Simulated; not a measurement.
**PaAs₂ in the UAs2-type structure**

Level of theory: DFT, PBE+U (U_eff = 2 eV on Pa 5f), scalar-relativistic, collinear spin; plane waves to 420 eV with PAW datasets, Γ-centred 6×6×4 mesh, 0.05 eV Gaussian smearing; PAW files: the program's generated set soft_2.

```
Pa As
1.0
     4.01248    0.00000    0.00000
     0.00000    4.01248    0.00000
     0.00000    0.00000    8.23832
Pa As
2 4
Cartesian
  2.0062 0.0000 2.3029
  0.0000 2.0062 5.9354
  2.0062 0.0000 5.2655
  0.0000 2.0062 2.9729
  0.0000 0.0000 0.0000
  2.0062 2.0062 0.0000
```

The start was a prototype's sites filled with these elements; the Crystallography Open Database holds the compound in this structure.

Magnetic state: non-magnetic, site spin moments none.

Cell and atoms are those of this level's equilibrium.

The cell has space group P4/nmm (read at 0.01 Å). In it the stress is -0.01, -0.01, 0.01, 0.00, 0.00, 0.00 GPa and the largest force component 0.002 eV/Å. Each change below starts from this cell, without further relaxation. Stress is in GPa, positive in compression, in the order xx, yy, zz, yz, xz, xy; energies are counted from the cell above and are free energies with the smearing's entropy, which match forces and stress in a metal.

Task: What happens when atom 3 (As) is moved by 0.02 Å along x?

Result: The energy changes by 1.5 meV per cell, and the force on it along the shift is -0.154 eV/Å (−F/u = 7.70 eV/Å²). Stress: 0.00, 0.00, 0.02, 0.00, 0.09, 0.00.
```
atom  Fx (eV/Å)     Fy      Fz
 Pa1      0.009  0.000   0.001
 Pa2      0.123  0.000   0.001
 As3     -0.154  0.000   0.000
 As4      0.012  0.000  -0.002
 As5      0.013  0.000   0.000
 As6     -0.002  0.000   0.000
```
In a harmonic crystal the energy would rise by −½F·u = ½ × 7.70 × 0.02² eV = 1.5 meV, which matches.

Task: What stress follows from an engineering strain of 3 % in zz, atoms carried along?

Result: -1.61, -1.61, -5.05, 0.00, 0.00, 0.00 GPa; the energy changes by 64.3 meV per cell.
```tsv
atom	Fx (eV/Å)	Fy	Fz
Pa1	0.000	0.000	-0.202
Pa2	0.000	0.000	0.202
As3	0.000	0.000	-0.118
As4	0.000	0.000	0.118
As5	0.000	0.000	0.000
As6	0.000	0.000	0.000
```
The change of the stress over the strain gives a clamped-atom stiffness of about 169 GPa for this component, a secant value that lies under the elastic constant in tension and over it in compression, by several per cent for each per cent of strain.
In a harmonic crystal the energy would rise by V(½Cε² − σ₀ε), with σ₀ the stress of the unstrained cell, = 62.5 meV, which matches.

Task: All atoms and the cell are disturbed at random:
```
CELL_PARAMETERS angstrom
4.03033 -0.01890 -0.01019
-0.01890 3.99033 -0.00713
-0.02091 -0.01465 8.18404
ATOMIC_POSITIONS crystal
Pa 0.48635 0.99906 0.27586
Pa 0.02277 0.52865 0.71080
As 0.48223 0.96729 0.63159
As 0.05784 0.55006 0.38556
As 0.93262 0.95518 0.02210
As 0.51818 0.49976 0.97408
```
Give the energy change, the stress and the forces.

Result: 1623.8 meV per cell; stress 7.34, 5.83, 7.23, -1.86, -3.65, 4.27 GPa.
| atom | Fx (eV/Å) | Fy | Fz |
| --- | --- | --- | --- |
| Pa1 | 0.914 | 1.396 | 0.152 |
| Pa2 | -1.333 | -2.000 | 1.788 |
| As3 | 1.532 | 2.256 | 0.120 |
| As4 | -1.941 | -1.797 | -1.824 |
| As5 | 1.270 | 0.924 | -1.603 |
| As6 | -0.440 | -0.778 | 1.368 |

These numbers lack spin–orbit coupling. The run wasn't fully tested for a lower electronic state. The relaxed cell is 4 % larger in volume than the cell of this structure in the Crystallography Open Database (21.33 Å³/atom, 1978).

Timing: 4 timed runs behind this (inputs of 6 atoms) took 12 to 48 s of wall time each, on 4 threads of Intel Xeon 6975P-C (Granite Rapids). Launch command: `dft run input.yaml --threads 4 --pin off --max-ram 8192MiB --backend cpu --events-out ev --progress --plain --runs-dir out`. The hosts were shared, so the times are rough. The program was a development build.
